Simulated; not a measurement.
Level of theory: DFT PBE, scalar-relativistic, plane waves, PAW. Cutoff 420 eV, Γ-centred meshes of about 0.25 Å⁻¹ or finer for metals and 0.3 Å⁻¹ for insulators (2π included), Gaussian smearing. No spin polarisation.

Relaxed structures of BRu4, with energies over the first row. Coordination counts Ru atoms around B (those within 1.25 times the shortest such distance or 1.15 times the sum of covalent radii).

```tsv
#	form	sites	V (Å³/atom)	coordination	ΔE (meV/atom)
1	P6_3/mmc	B 2d; Ru 4f, 4f	12.4	B 6	0
2	I4/m	B 2a; Ru 8h	12.2	B 8	33
3	Cmmm	B 2c; Ru 4j, 4g	12.6	B 6	104
```

A further structure, relaxed alike:

```cif
data_structure
_symmetry_space_group_name_H-M 'P-3m1'
_symmetry_Int_Tables_number 164
_cell_length_a 2.7674
_cell_length_b 2.7674
_cell_length_c 9.4062
_cell_angle_alpha 90.000
_cell_angle_beta 90.000
_cell_angle_gamma 120.000
_cell_volume 62.39
loop_
_atom_site_label
_atom_site_type_symbol
_atom_site_symmetry_multiplicity
_atom_site_Wyckoff_symbol
_atom_site_fract_x
_atom_site_fract_y
_atom_site_fract_z
_atom_site_occupancy
B1 B 1 a 0.00000 0.00000 0.00000 1
Ru1 Ru 2 d 0.66667 0.33333 0.84619 1
Ru2 Ru 2 d 0.66667 0.33333 0.39100 1
```

Q: Place it among the others.

A: It is the highest, 160 meV/atom above row 1, with space group P-3m1 (No. 164) and 12.5 Å³/atom. Counting Ru atoms around B, this cell and row 1 both have B 6. Around B lie 6 Ru at 2.16 Å; Ru on its first site is surrounded by 3 B at 2.16 Å and 9 Ru at 2.74–2.77 Å; Ru on its second site has 12 Ru at 2.60–2.77 Å.

Trial moments fell under 0.15 μB along the way in P6_3/mmc, I4/m, Cmmm and P-3m1; another start might hold them. With atoms moved at random, row 2 ended within 5 meV/atom of its own energy, in a cell of lower symmetry. With atoms moved at random, row 1 came back. Row 3 and the further cell had no clear such test and can be saddle points.

Wall times, where recorded: PBE single point (4 runs, 5 to 10 atoms), 4.4 to 9 s each on one thread; PBE cell relaxation (4 runs, 5 to 10 atoms), 24 to 82 s each on one thread; PBE phonon run, 11 min on 3 threads. They ran on Intel Xeon 6975P-C (Granite Rapids). Launch command of the longest: `dft run input.yaml --threads 3 --pin off --max-ram 7680MiB --backend cpu --events-out ev --progress --plain --runs-dir out`. This isn't a like-for-like benchmark. The hosts were shared, so the times are rough. The program was a development build.
